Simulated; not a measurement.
Computed with DFT PBE, scalar-relativistic, plane waves, PAW. All cells share a 420 eV cutoff and Γ-centred k meshes spaced at most about 0.3 Å⁻¹ (about 0.25 or finer for metals, 2π included). No spin polarisation.

All energies are static (0 K, no zero-point motion).

Compare these two cells of ScAl2Sb2As, each relaxed at this level.

A. Space group P-3m1 (No. 164), trigonal, a = 5.145 Å, c = 5.626 Å. Sc has 2 As at 2.81 Å, 6 Sb at 3.24 Å and 6 Al at 3.36 Å; around Al lie 5 Sb at 2.77–2.98 Å, 3 As at 3.22 Å and 3 Sc at 3.36 Å; around Sb lie 5 Al at 2.77–2.98 Å, 3 Sc at 3.24 Å and 3 As at 3.34 Å; around As lie 2 Sc at 2.81 Å, 6 Al at 3.22 Å and 6 Sb at 3.34 Å.

B. Space group R-3m (No. 166), trigonal, a = 5.313 Å, c = 17.304 Å. Sc has 2 Al at 2.97 Å and 6 Sb at 3.07 Å; Al has 1 Sb at 2.75 Å, 1 Sc at 2.97 Å, 3 As at 3.07 Å and 3 Al at 3.07 Å; around Sb lie 1 Al at 2.75 Å, 1 As at 2.94 Å, 3 Sc at 3.07 Å and 3 Sb at 3.07 Å; As has 2 Sb at 2.94 Å and 6 Al at 3.07 Å.

Problem. Which is lower in energy, and by how much?

Solution. A is lower, by 161 meV/atom. A has space group P-3m1 (No. 164), 21.5 Å³/atom and no gap on its mesh; B has space group R-3m (No. 166), 23.5 Å³/atom and no gap. Counting As or Sb atoms around Al and Sc (for each partner element, those within 1.25 times its shortest distance or 1.15 times the sum of covalent radii, where it is the nearest in units of that sum or under 1.3; a plus sign parts groups by distance over the sum of covalent radii), A has Sc 8, Al 5 and B has Sc 6, Al 1+3. The denser one is the lower, and pressure would at first widen the difference. Both come from invented guesses.

Spin–orbit coupling, which can matter for Sb, is left out. Cells relaxed within their symmetry can be saddle points.
